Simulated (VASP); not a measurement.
Crystal: SnGeTe3.

```
CELL_PARAMETERS angstrom
3.72397 2.15003 6.77000
-3.72397 2.15003 6.77000
0.00000 -4.30007 6.77000
ATOMIC_POSITIONS crystal
Sn 0.29094 0.29094 0.29094
Sn 0.79094 0.79094 0.79094
Ge 0.48946 0.48946 0.48946
Ge 0.98946 0.98946 0.98946
Te 0.60171 0.20832 0.87874
Te 0.20832 0.87874 0.60171
Te 0.87874 0.60171 0.20832
Te 0.10171 0.37874 0.70832
Te 0.37874 0.70832 0.10171
Te 0.70832 0.10171 0.37874
```

The cell was built by a generator and needn't be a form met in nature.

| Property | Result |
| --- | --- |
| Program | VASP 6.6.1 |
| Task | relaxation of cell and atoms |
| Functional | PBE |
| Potentials or basis | VASP PAW PBE potentials, release 64 (Sn_d, Ge_d, Te) |
| Cutoff | 520 eV |
| k mesh | 6 × 6 × 6 |
| Occupations | gaussian, width 0.1 eV |
| Spin | no spin polarisation |

At the start: pressure 0.2 GPa; volume 32.52 Å³/atom.

Problem. How do energy, volume and symmetry change on relaxing?

Solution. Over 30 steps the energy falls by 3.7 meV/atom and the volume is 32.78 Å³/atom (+0.8 %); space group R3c (No. 161, to 0.05 Å).

Step by step:
| step | energy change (eV) | largest force (eV/Å) | pressure (GPa) | volume (Å³) |
| --- | --- | --- | --- | --- |
| 1 | 0.0000 | 0.1489 | 0.24 | 325.23 |
| 2 | -0.0059 | 0.1383 | -0.04 | 327.57 |
| 3 | -0.0073 | 0.1321 | -0.23 | 329.21 |
| 4 | -0.0122 | 0.1123 | -0.14 | 328.83 |
| 5 | -0.0183 | 0.0702 | 0.00 | 328.09 |
| 6 | -0.0142 | 0.1258 | 0.37 | 326.60 |
| 7 | -0.0194 | 0.0721 | 0.11 | 327.64 |
| 8 | -0.0228 | 0.0671 | 0.01 | 328.69 |
| 9 | -0.0265 | 0.0544 | -0.22 | 331.22 |
| 10 | -0.0293 | 0.0499 | -0.13 | 330.58 |
| 11 | -0.0317 | 0.0478 | 0.03 | 329.57 |
| 12 | -0.0319 | 0.0496 | 0.11 | 329.17 |
| 13 | -0.0332 | 0.0343 | 0.03 | 329.76 |
| 14 | -0.0336 | 0.0263 | -0.04 | 330.28 |
| 15 | -0.0340 | 0.0270 | 0.01 | 329.92 |
| 16 | -0.0345 | 0.0287 | 0.05 | 329.14 |
| 17 | -0.0340 | 0.0334 | 0.19 | 327.58 |
| 18 | -0.0346 | 0.0299 | 0.09 | 328.73 |
| 19 | -0.0348 | 0.0277 | 0.07 | 328.80 |
| 20 | -0.0353 | 0.0228 | 0.00 | 328.99 |
| 21 | -0.0351 | 0.0339 | -0.11 | 329.39 |
| 22 | -0.0354 | 0.0208 | -0.03 | 329.15 |
| 23 | -0.0356 | 0.0194 | -0.03 | 329.03 |
| 24 | -0.0363 | 0.0172 | -0.01 | 328.64 |
| 25 | -0.0368 | 0.0165 | 0.04 | 327.87 |
| 26 | -0.0369 | 0.0158 | -0.06 | 328.38 |
| 27 | -0.0369 | 0.0150 | 0.00 | 328.16 |
| 28 | -0.0369 | 0.0145 | -0.04 | 328.24 |
| 29 | -0.0370 | 0.0123 | -0.02 | 328.05 |
| 30 | -0.0371 | 0.0100 | -0.02 | 327.84 |

Final structure:
```yaml
crystal:
  lattice:
    - [3.72792, 2.15232, 6.80987]
    - [-3.72792, 2.15232, 6.80987]
    - [0.00000, -4.30464, 6.80987]
  atoms:
    - { symbol: Sn, position: [0.29659, 0.29659, 0.29659] }
    - { symbol: Sn, position: [0.79659, 0.79659, 0.79659] }
    - { symbol: Ge, position: [0.48262, 0.48262, 0.48262] }
    - { symbol: Ge, position: [0.98262, 0.98262, 0.98262] }
    - { symbol: Te, position: [0.59507, 0.21388, 0.88102] }
    - { symbol: Te, position: [0.21388, 0.88102, 0.59507] }
    - { symbol: Te, position: [0.88102, 0.59507, 0.21388] }
    - { symbol: Te, position: [0.09506, 0.38102, 0.71388] }
    - { symbol: Te, position: [0.38102, 0.71388, 0.09507] }
    - { symbol: Te, position: [0.71388, 0.09507, 0.38102] }
```

Cost: the PBE cell relaxation behind this (10 atoms in its input) took 74 min (wall time) on 4 MPI ranks of Intel Xeon Platinum 8488C (Sapphire Rapids). The command was `mpirun -np 4 vasp_std > vasp.out`. The host was shared, so the time is rough.
